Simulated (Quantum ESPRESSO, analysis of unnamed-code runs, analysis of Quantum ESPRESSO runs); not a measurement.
# Li on a Zn site in ZnO: charge-transition level against experiment (Quantum ESPRESSO), part 2 of 4

Aim: the charge-transition level of the Li on a Zn site in ZnO, to be set beside the measurement. Set-up: LDA, GBRV 1.5 LDA, 32-site cell, LDA lattice, k: the single point 1/4 1/4 1/4 then 2x2x2 shifted, started with the impurity moved along one bond, dielectric constants 3.7 and 8.5 (handbook). The model is a cell of 32 host atoms with 1 Zn taken out and 1 Li put in. The level is the Fermi energy at which two charge states have equal formation energy, after a correction for the images of the charge. A local or semilocal functional is the cheapest first rung.

Quantum ESPRESSO 7.5; LDA, GBRV 1.5 LDA, 32-site cell, LDA lattice, k: the single point 1/4 1/4 1/4 then 2x2x2 shifted, started with the impurity moved along one bond, dielectric constants 3.7 and 8.5 (handbook).

So far: Set-up; Relaxation, charge 0.

**3. Single point, charge 0**

The relaxed structure is kept, and the final numbers are taken at the final level and k-points.

This step: Quantum ESPRESSO plane-wave DFT, LDA, GBRV 1.5 LDA potentials; single point of a defect supercell.

The input, pw.in:

```
&CONTROL
  calculation = 'scf'
  prefix = 'pwscf'
  outdir = './tmp'
  pseudo_dir = './pseudo'
  tprnfor = .true.
  disk_io = 'low'
/
&SYSTEM
  ibrav = 0
  nat = 32
  ntyp = 3
  ecutwfc = 45
  ecutrho = 360
  nbnd = 204
  occupations = 'smearing'
  smearing = 'fd'
  degauss = 0.00073499
  nspin = 2
  starting_magnetization(1) = 0.025
  starting_magnetization(2) = 0.0833
  starting_magnetization(3) = 0.1667
  tot_magnetization = 1
  nosym = .true.
/
&ELECTRONS
  conv_thr = 3d-08
  electron_maxstep = 100
  mixing_beta = 0.3
/
ATOMIC_SPECIES
Zn    65.3800 zn_lda_v1.uspp.F.UPF
O     15.9990 o_lda_v1.2.uspp.F.UPF
Li     6.9400 li_lda_v1.4.uspp.F.UPF
CELL_PARAMETERS angstrom
   6.3788936390    0.0000000000    0.0000000000
  -3.1894468195    5.5242839950    0.0000000000
   0.0000000000    0.0000000000   10.3127043002
ATOMIC_POSITIONS crystal
Zn     0.1672998618    0.3368253682    0.2545746385
Zn     0.3339866534    0.1649847458   -0.0007154073
[... 1 atom line left out ...]
O      0.1696457739    0.3343034588    0.4403660082
Zn     0.1684412063    0.3402735586    0.7457532712
Zn     0.3312101461    0.1644278119    0.4986392564
[... 2 atom lines left out ...]
Zn     0.1668427614    0.8333184535    0.2539709273
[... 2 atom lines left out ...]
O      0.1647101744    0.8343506422    0.4400412981
Zn     0.1680658022    0.8333757023    0.7464061227
Li     0.3328200559    0.6663152070    0.5035095871
O      0.3332566296    0.6688672867    0.6895887357
[... 9 atom lines left out ...]
Zn     0.6636436050    0.8336195142    0.2542560631
[... 2 atom lines left out ...]
O      0.6648589758    0.8295177955    0.4402429530
Zn     0.6615650260    0.8332629178    0.7460938838
[... 2 atom lines left out ...]
O      0.6685832300    0.8330109148    0.9380260436
K_POINTS automatic
2 2 2 1 1 1
```

The input, pp_potential.in:

```
&INPUTPP
  prefix = 'pwscf'
  outdir = './tmp'
  filplot = 'potential.dat'
  plot_num = 11
/
&PLOT
  nfile = 1
  filepp(1) = 'potential.dat'
  iflag = 3
  output_format = 6
  fileout = 'potential.cube'
/
```

Command:

```console
> OMP_NUM_THREADS=1 mpirun -n 4 pw.x -nk 2 -in pw.in > pw.out
> OMP_NUM_THREADS=1 mpirun -n 4 pp.x -in pp_potential.in > pp_potential.out
```

Output:

```text
[banner, memory and clock lines left out]
          URL

     bravais-lattice index     =            0
     lattice parameter (alat)  =      12.0544  a.u.
     unit-cell volume          =    2452.3956 (a.u.)^3
     number of atoms/cell      =           32
     number of atomic types    =            3
     number of electrons       =       399.00 (up: 200.00, down: 199.00)
     number of Kohn-Sham states=          204
     kinetic-energy cutoff     =      45.0000  Ry
     charge density cutoff     =     360.0000  Ry
     scf convergence threshold =      3.0E-08
     mixing beta               =       0.3000
     number of iterations used =            8  plain     mixing
     Exchange-correlation=  SLA  PZ   NOGX NOGC
                           (   1   1   0   0   0   0   0)

     celldm(1)=  12.054362  celldm(2)=   0.000000  celldm(3)=   0.000000
     celldm(4)=   0.000000  celldm(5)=   0.000000  celldm(6)=   0.000000

     crystal axes: (cart. coord. in units of alat)
               a(1) = (   1.000000   0.000000   0.000000 )
               a(2) = (  -0.500000   0.866025   0.000000 )
               a(3) = (   0.000000   0.000000   1.616692 )

     reciprocal axes: (cart. coord. in units 2 pi/alat)
               b(1) = (  1.000000  0.577350 -0.000000 )
               b(2) = (  0.000000  1.154701  0.000000 )
               b(3) = (  0.000000 -0.000000  0.618547 )

     PseudoPot. # 1 for Zn read from file:
     zn_lda_v1.uspp.F.UPF
     Pseudo is Ultrasoft, Zval = 20.0
     Generated by new atomic code, or converted to UPF format
     Using radial grid of  943 points,  6 beta functions with:
                l(1) =   0
                l(2) =   0
                l(3) =   1
                l(4) =   1
                l(5) =   2
                l(6) =   2
     Q(r) pseudized with  8 coefficients,  rinner =    1.100   1.100   1.100
                                                       1.100   1.100

     PseudoPot. # 2 for O  read from file:
     o_lda_v1.2.uspp.F.UPF
     Pseudo is Ultrasoft + core correction, Zval =  6.0
     Generated by new atomic code, or converted to UPF format
     Using radial grid of  737 points,  5 beta functions with:
                l(1) =   0
                l(2) =   0
                l(3) =   1
                l(4) =   1
                l(5) =   2
     Q(r) pseudized with  8 coefficients,  rinner =    0.900   0.900   0.900
                                                       0.900   0.900

     PseudoPot. # 3 for Li read from file:
     li_lda_v1.4.uspp.F.UPF
     Pseudo is Ultrasoft, Zval =  3.0
     Generated by new atomic code, or converted to UPF format
     Using radial grid of  751 points,  5 beta functions with:
                l(1) =   0
                l(2) =   0
                l(3) =   0
                l(4) =   1
                l(5) =   1
     Q(r) pseudized with 10 coefficients,  rinner =    1.150   1.150   1.150

     atomic species   valence    mass     pseudopotential
     Zn               20.00    65.38000     Zn( 1.00)
     O                 6.00    15.99900     O ( 1.00)
     Li                3.00     6.94000     Li( 1.00)

     Starting magnetic structure
     atomic species   magnetization
     Zn              0.025
     O               0.083
     Li              0.167

     No symmetry found

   Cartesian axes

     site n.     atom                  positions (alat units)
         1        Zn     tau(   1) = (  -0.0011128   0.2916993   0.4115687  )
         2        Zn     tau(   2) = (   0.2514943   0.1428810  -0.0011566  )
         3        O      tau(   3) = (   0.2483896   0.1448993   0.3058070  )
         4        O      tau(   4) = (   0.0024940   0.2895153   0.7119361  )
         5        Zn     tau(   5) = (  -0.0016956   0.2946855   1.2056531  )
         6        Zn     tau(   6) = (   0.2489962   0.1423987   0.8061459  )
         7        O      tau(   7) = (   0.2498409   0.1456970   1.1146037  )
         8        O      tau(   8) = (   0.0017496   0.2876356   1.5162614  )
         9        Zn     tau(   9) = (  -0.2498165   0.7216750   0.4105927  )
        10        Zn     tau(  10) = (   0.0025586   0.5761615  -0.0034196  )
        11        O      tau(  11) = (  -0.0015087   0.5784525   0.3030482  )
        12        O      tau(  12) = (  -0.2524651   0.7225689   0.7114111  )
        13        Zn     tau(  13) = (  -0.2486220   0.7217245   1.2067086  )
        14        Li     tau(  14) = (  -0.0003375   0.5770459   0.8140198  )
        15        O      tau(  15) = (  -0.0011770   0.5792561   1.1148524  )
        16        O      tau(  16) = (  -0.2489851   0.7211729   1.5167852  )
        17        Zn     tau(  17) = (   0.4986771   0.2897040   0.4047421  )
        18        Zn     tau(  18) = (   0.7534389   0.1429722  -0.0010149  )
        19        O      tau(  19) = (   0.7496860   0.1450530   0.3058677  )
        20        O      tau(  20) = (   0.5018764   0.2872199   0.7115966  )
        21        Zn     tau(  21) = (   0.4994941   0.2896415   1.2103007  )
        22        Zn     tau(  22) = (   0.7561495   0.1402548   0.8035358  )
        23        O      tau(  23) = (   0.7501797   0.1451322   1.1133124  )
        24        O      tau(  24) = (   0.5015684   0.2877665   1.5181040  )
[...]
Magnetic moment per site  (integrated on atomic sphere of radius R)
     atom   1 (R=0.123)  charge= 17.2522  magn=  0.0173
     atom   2 (R=0.123)  charge= 17.2563  magn=  0.0105
     atom   3 (R=0.123)  charge=  5.2363  magn=  0.0333
     atom   4 (R=0.123)  charge=  5.2280  magn=  0.0772
     atom   5 (R=0.123)  charge= 17.2546  magn=  0.0176
     atom   6 (R=0.123)  charge= 17.2505  magn=  0.0299
     atom   7 (R=0.123)  charge=  5.2443  magn=  0.0392
     atom   8 (R=0.123)  charge=  5.2431  magn=  0.0292
     atom   9 (R=0.123)  charge= 17.2528  magn=  0.0171
     atom  10 (R=0.123)  charge= 17.2554  magn=  0.0119
[...]
atom  28 (R=0.123)  charge=  5.2277  magn=  0.0775
     atom  29 (R=0.123)  charge= 17.2547  magn=  0.0177
     atom  30 (R=0.123)  charge= 17.2506  magn=  0.0301
     atom  31 (R=0.123)  charge=  5.2439  magn=  0.0394
     atom  32 (R=0.123)  charge=  5.2432  magn=  0.0292

     End of self-consistent calculation

 ------ SPIN UP ------------

          k = 0.2500 0.4330 0.1546 ( 12509 PWs)   bands (ev):

  -114.2642-114.2630-114.2607-114.2489-114.2474-114.2416-114.1776-114.1771
  -114.1598-114.1586-114.1580-114.1379-114.1290-114.1147-114.1133 -68.9253
   -68.9249 -68.9230 -68.9221 -68.9211 -68.9175 -68.9171 -68.9166 -68.9165
   -68.9109 -68.9094 -68.9063 -68.9049 -68.9047 -68.9045 -68.9032 -68.8979
   -68.8966 -68.8416 -68.8416 -68.8366 -68.8358 -68.8268 -68.8244 -68.8235
   -68.8232 -68.8223 -68.8178 -68.8171 -68.8169 -68.8049 -68.8046 -68.8045
   -68.8042 -68.8013 -68.7930 -68.7859 -68.7839 -68.7812 -68.7802 -68.7750
   -68.7703 -68.7697 -68.7504 -68.7487 -32.6908  -9.2865  -9.0800  -9.0342
    -8.9979  -8.8805  -8.8317  -8.7865  -8.7124  -8.6941  -8.6661  -8.6302
    -8.6051  -8.2635  -8.2467  -8.1283  -8.0704   2.1363   2.1522   2.1881
     2.2069   2.2298   2.2452   2.3198   2.3636   2.3937   2.4276   2.5063
     2.5190   2.5402   2.5608   2.6141   2.6674   2.7054   2.7209   2.7354
[...]
11.7476  12.6643  13.0980  13.1900

          k = 0.2500 0.4330-0.1546 ( 12509 PWs)   bands (ev):

  -114.2642-114.2630-114.2607-114.2489-114.2474-114.2416-114.1776-114.1771
  -114.1598-114.1586-114.1580-114.1379-114.1290-114.1147-114.1133 -68.9253
[...]
11.7479  12.6640  13.0982  13.1889

          k = 0.2500-0.1443 0.1546 ( 12484 PWs)   bands (ev):

  -114.2642-114.2630-114.2607-114.2489-114.2474-114.2415-114.1776-114.1771
  -114.1598-114.1586-114.1580-114.1379-114.1290-114.1147-114.1133 -68.9253
[...]
10.7514  11.9496  13.3669  13.4768

          k = 0.2500-0.1443-0.1546 ( 12484 PWs)   bands (ev):

  -114.2642-114.2630-114.2607-114.2489-114.2474-114.2415-114.1776-114.1771
  -114.1598-114.1586-114.1580-114.1379-114.1290-114.1147-114.1133 -68.9253
[...]
10.7518  11.9472  13.3728  13.4647

 ------ SPIN DOWN ----------

          k = 0.2500 0.4330 0.1546 ( 12509 PWs)   bands (ev):

  -114.2433-114.2433-114.2403-114.2322-114.2306-114.2224-114.1497-114.1491
  -114.1322-114.1306-114.1299-114.1116-114.0851-114.0671-114.0654 -68.9054
[...]
11.7857  12.7054  13.1291  13.2191

          k = 0.2500 0.4330-0.1546 ( 12509 PWs)   bands (ev):

  -114.2433-114.2433-114.2403-114.2322-114.2306-114.2224-114.1497-114.1491
  -114.1322-114.1306-114.1299-114.1116-114.0851-114.0671-114.0654 -68.9054
[...]
11.7860  12.7052  13.1293  13.2180

          k = 0.2500-0.1443 0.1546 ( 12484 PWs)   bands (ev):

  -114.2433-114.2433-114.2403-114.2321-114.2306-114.2224-114.1497-114.1491
  -114.1322-114.1306-114.1299-114.1116-114.0851-114.0671-114.0654 -68.9054
[...]
10.7833  11.9866  13.3996  13.4987

          k = 0.2500-0.1443-0.1546 ( 12484 PWs)   bands (ev):

  -114.2433-114.2433-114.2403-114.2321-114.2306-114.2224-114.1497-114.1491
  -114.1322-114.1306-114.1299-114.1116-114.0851-114.0671-114.0654 -68.9054
[...]
4.9784   5.0444   5.1591   5.1986   5.4302   5.6203   5.6925   5.8592
     6.0548   6.0701   6.1552   6.3151   6.4421   6.5119   6.6574   6.7258
     6.7827   6.8916   6.9356   6.9994   7.0356   7.2217   7.2572   7.2975
     7.4144   7.4307   7.4523   7.4573   7.5170   7.5419   7.5773   7.5900
     7.6398   7.8139   7.8430   7.9140   8.0796   8.2231   8.3649   8.4966
    10.7837  11.9842  13.4045  13.4874

     the spin up/dw Fermi energies are     9.5998    8.2992 ev

!    total energy              =   -7450.59373411 Ry
     estimated scf accuracy    <          7.2E-09 Ry
     smearing contrib. (-TS)   =      -0.00000939 Ry
     internal energy E=F+TS    =   -7450.59372472 Ry

     The total energy is F=E-TS. E is the sum of the following terms:
     one-electron contribution =   -6136.33705620 Ry
     hartree contribution      =    3229.24018747 Ry
     xc contribution           =    -742.92556511 Ry
     ewald contribution        =   -3800.57129088 Ry

     total magnetization       =     1.00 Bohr mag/cell
     absolute magnetization    =     1.12 Bohr mag/cell

     convergence has been achieved in  16 iterations

     Forces acting on atoms (cartesian axes, Ry/au):

     atom    1 type  1   force =     0.00068566    0.00071364    0.00181794
     atom    2 type  1   force =    -0.00169310    0.00041731    0.00359881
     atom    3 type  2   force =     0.00116804    0.00039748   -0.00316197
     atom    4 type  2   force =    -0.00332239   -0.00263518    0.00065837
     atom    5 type  1   force =     0.00324429   -0.00053025    0.00131665
     atom    6 type  1   force =    -0.00135411    0.00011703   -0.00156633
     atom    7 type  2   force =    -0.00181074    0.00127165   -0.00026689
     atom    8 type  2   force =     0.00021324   -0.00030012   -0.00284986
     atom    9 type  1   force =    -0.00082386    0.00063432    0.00398411
     atom   10 type  1   force =    -0.00235035    0.00152100    0.00303908
[...]
atom   28 type  2   force =     0.00022569    0.00486867    0.00005862
     atom   29 type  1   force =     0.00225990   -0.00265343    0.00088955
     atom   30 type  1   force =    -0.00001106    0.00127875   -0.00172750
     atom   31 type  2   force =    -0.00214461    0.00069140    0.00027815
     atom   32 type  2   force =     0.00046696   -0.00012762   -0.00243923

     Total force =     0.018292     Total SCF correction =     0.000398
```

This step gave:

```yaml
total_moment: 1.000 μB
integral_of_the_absolute_spin_density: 1.120 μB
```

[end of part 2 of 4]

[Logs are printed without paths, hosts, clocks, repeated set-up lines and the standing remarks that a program may print on its own settings, such as how far it seeks lower states.]

[Hosts, paths, dates, database ids (printed as entryN), source tags and the programs' standing remarks are cut or masked in the printed files.]

[For some hosts the program warned that the k-mesh of the response run may be too coarse for force constants and the static dielectric constant; such warnings are not shown here.]
